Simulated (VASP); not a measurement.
MgSe (zincblende), PBE single-point calculation: VASP's output and the unnamed code's

POSCAR

```
Mg Se
 1.0000000000000000
    -0.0000000000000000    2.9735414862069010    2.9735414862069010
     2.9735414862069010    0.0000000000000000    2.9735414862069010
     2.9735414862069010    2.9735414862069010    0.0000000000000000
 Mg  Se
   1   1
Cartesian
  0.0000000000000000  0.0000000000000000 -0.0000000000000000
  1.4867707431034505  1.4867707431034505  1.4867707431034505
```

VASP ran with the recommended PBE PAW datasets (8 valence electrons in the cell).

From OUTCAR

```
k-points           NKPTS =     29   k-points in BZ     NKDIM =     29   number of bands    NBANDS=     11

   NELECT =       8.0000    total number of electrons

   dimension x,y,z NGX =    32 NGY =   32 NGZ =   32
   dimension x,y,z NGXF=    64 NGYF=   64 NGZF=   64

  energy-cutoff  :      520.00
  volume of cell :       52.58
      direct lattice vectors                 reciprocal lattice vectors
     0.000000000  2.973541486  2.973541486    -0.168149663  0.168149663  0.168149663
     2.973541486  0.000000000  2.973541486     0.168149663 -0.168149663  0.168149663
     2.973541486  2.973541486  0.000000000     0.168149663  0.168149663 -0.168149663

 k-points in reciprocal lattice and weights: KPOINTS created by Atomic Simulation Env
   0.00000000  0.00000000  0.00000000       0.002
   0.12500000  0.00000000  0.00000000       0.016
   0.25000000  0.00000000  0.00000000       0.016
   0.37500000  0.00000000  0.00000000       0.016
   0.50000000  0.00000000  0.00000000       0.008
   0.12500000  0.12500000  0.00000000       0.012
   0.25000000  0.12500000  0.00000000       0.047
   0.37500000  0.12500000  0.00000000       0.047
   ...

 E-fermi :   1.0815

 k-point     1 :       0.0000    0.0000    0.0000
  band No.  band energies     occupation
      1     -10.9325      2.00000
      2       0.6684      2.00000
      3       0.6684      2.00000
      4       0.6684      2.00000
      5       3.3078      0.00000
      6       7.7823      0.00000
      7       7.7823      0.00000
      8       7.7823      0.00000
      9      10.9552      0.00000
     10      10.9552      0.00000
     11      12.3343      0.00000

 k-point     2 :       0.1250    0.0000    0.0000
  band No.  band energies     occupation
      1     -10.8598      2.00000
      2      -0.1024      2.00000
      3       0.6082      2.00000
      4       0.6082      2.00000
      5       4.0453      0.00000
      6       7.6163      0.00000
      7       7.9568      0.00000
      8       7.9568      0.00000
      9      10.4186      0.00000
     10      10.4186      0.00000
     11      12.3521      0.00000

 k-point     3 :       0.2500    0.0000    0.0000
  band No.  band energies     occupation
      1     -10.6732      2.00000
      2      -1.3008      2.00000
      3       0.4732      2.00000
      4       0.4732      2.00000
      5       4.8437      0.00000
      6       7.8316      0.00000
      7       8.0418      0.00000
      8       8.0418      0.00000
      9      10.3989      0.00000
     10      10.3989      0.00000
     11      11.5477      0.00000

 k-point     4 :       0.3750    0.0000    0.0000
  band No.  band energies     occupation
      1     -10.4678      2.00000
      2      -2.2003      2.00000
      3       0.3505      2.00000
      4       0.3505      2.00000
      5       4.9385      0.00000
      6       7.7516      0.00000
      7       7.7516      0.00000
      8       8.5914      0.00000
      9      11.5478      0.00000
     10      11.6395      0.00000
     11      11.6395      0.00000

 k-point     5 :       0.5000    0.0000    0.0000
  band No.  band energies     occupation
      1     -10.3761      2.00000
      2      -2.5335      2.00000
      3       0.3028      2.00000
      4       0.3028      2.00000
      5       4.8918      0.00000
      6       7.6011      0.00000
      7       7.6011      0.00000
      8       8.8498      0.00000
      9      12.2397      0.00000
     10      13.4520      0.00000
     11      13.4520      0.00000

 k-point     6 :       0.1250    0.1250    0.0000
  band No.  band energies     occupation
      1     -10.8356      2.00000
      2      -0.1139      2.00000
      3       0.4695      2.00000
      4       0.4695      2.00000
      5       4.3119      0.00000
      6       7.1991      0.00000
      7       8.2276      0.00000
      8       8.2276      0.00000
      9       9.4192      0.00000
     10      11.2063      0.00000
     11      13.2961      0.00000

 k-point     7 :       0.2500    0.1250    0.0000
  band No.  band energies     occupation
      1     -10.6867      2.00000
      2      -1.0088      2.00000
      3       0.2886      2.00000
      4       0.3221      2.00000
      5       5.1291      0.00000
      6       6.9693      0.00000
      7       8.0978      0.00000
      8       8.5593      0.00000
      9       9.4430      0.00000
     10      11.2931      0.00000
     11      12.7861      0.00000

 k-point     8 :       0.3750    0.1250    0.0000
  band No.  band energies     occupation
      1     -10.4852      2.00000
      2      -1.9074      2.00000
      3       0.0958      2.00000
      4       0.1721      2.00000
      5       5.4262      0.00000
      6       7.1558      0.00000
      7       8.0603      0.00000
      8       8.3681      0.00000
      9      10.6557      0.00000
     10      12.2645      0.00000
     11      12.3929      0.00000

 ...

  Total        0.3602710      0.3602710      0.3602710      0.0000000      0.0000000      0.0000000
  in kB       10.9771076     10.9771076     10.9771076      0.0000000      0.0000000      0.0000000
  external PRESSURE =      10.9771076 kB  Pullay stress =       0.0000000 kB

 POSITION                                       TOTAL-FORCE (eV/Angst)
 -----------------------------------------------------------------------------------
      0.00000      0.00000      0.00000         0.000000      0.000000      0.000000
      1.48677      1.48677      1.48677         0.000000     -0.000000     -0.000000
 -----------------------------------------------------------------------------------
    total drift:                               -0.000000     -0.000000     -0.000000

  FREE ENERGIE OF THE ION-ELECTRON SYSTEM (eV)
  ---------------------------------------------------
  free  energy   TOTEN  =        -7.5157961550 eV

  energy  without entropy=       -7.5157961550  energy(sigma->0) =       -7.51579615
```

Each program uses its own PAW datasets. VASP's cell holds 8 valence electrons and the unnamed code's 26. The unnamed code's stress includes a Pulay correction; VASP's doesn't.

**Question.** What does the unnamed code give for the same cell and level of theory?

**Answer.** gap between bands v and c 2.65 eV; least direct gap 2.65 eV; pressure 1.1 GPa.

The unnamed code printed

```
SCF 1 converged in 6 iterations: F = -7395.387911 eV  dr2 = 1.18e-8
  greatest PAW one-centre occupation: 1.000 electrons in one spin orbital (limit 2), on the Mg atom at site 0 (counted from 0), in its partial waves of l = 0
NSCF: frozen V_eff on 6 k-points
SCF converged after 6 iterations
Free energy (F): -7395.387911 eV
Harris-Foulkes:  -7395.387911 eV  (|F-HF|=9.56e-9)
Internal energy: -7395.387911 eV  (E = F + TS)
E sigma→0 (E₀):  -7395.387911 eV
Fermi energy:    5.501045 eV
--- Per-component energies (eV) ---
  E_band       = -773.008968
  E_kinetic    = 195.783202
  E_local      = -4409.068244  (includes V_loc(G=0)·N_el)
  E_nonlocal   = -501.255873
  E_hartree    = 1943.154476
  E_xc         = -134.099541
  E_vxc        = -136.750191  (∫ρ·V_xc dr)
  E_paw        = -2203.193027  (= ΣΔE_a)
  E_vpaw       = 191.975464  (= ΣTr[D̂ρ^β])
  E_aug_tail   = -0.000583  (compensation charges beyond the density's cutoff)
  E_ewald      = -2286.708323
  E_smearing   = -0.000000  (= −TS)
  E_closure    = -0.000000  (closes the sum)
  Σ components = -7395.387911   (vs F -7395.387911, Δ=0.00e0)
--- Forces (eV/Å), atoms counted from 1 ---
  atom   1  Mg     0.00000000    -0.00000000     0.00000000
  atom   2  Se    -0.00000000     0.00000000     0.00000000
  max |Σ_I F_I| component: 2.01e-16 eV/Å
--- Stress (GPa, compression-positive) ---
        1.142499       0.000000      -0.000000
        0.000000       1.142499       0.000000
       -0.000000       0.000000       1.142499
  P = ⅓ Tr σ = 1.1425 GPa (11.425 kbar)
--- Band table (eV; the first three rows and the last of 29) ---
  k-point 0: bands = ["-70.2053", "-41.3484", "-41.3484", "-41.3484", "-41.3440", "-41.3440", "-36.9592", "-36.9592", "-36.9592", "-7.4414", "4.1630", "4.1630", "4.1630", "6.8096", "11.2950", "11.2950", "11.2950"]
  k-point 1: bands = ["-70.2052", "-41.3483", "-41.3483", "-41.3483", "-41.3440", "-41.3440", "-36.9595", "-36.9592", "-36.9592", "-7.3684", "3.3947", "4.1031", "4.1031", "7.5461", "11.1260", "11.4694", "11.4694"]
  k-point 2: bands = ["-70.2052", "-41.3483", "-41.3483", "-41.3482", "-41.3440", "-41.3440", "-36.9601", "-36.9594", "-36.9594", "-7.1809", "2.1990", "3.9690", "3.9690", "8.3469", "11.3344", "11.5528", "11.5528"]
  k-point 28: bands = ["-70.2052", "-41.3482", "-41.3481", "-41.3480", "-41.3440", "-41.3439", "-36.9607", "-36.9601", "-36.9599", "-6.6945", "1.6938", "2.2958", "2.7764", "9.3715", "11.3029", "11.7113", "11.8796"]
```

A run of the PBE single point behind this (2 atoms in its input) took 13 s (wall time) on one MPI rank of Intel Xeon Platinum 8488C. The command was `mpirun -np 1 vasp_std`. The host was shared with other jobs, which can slow a run.
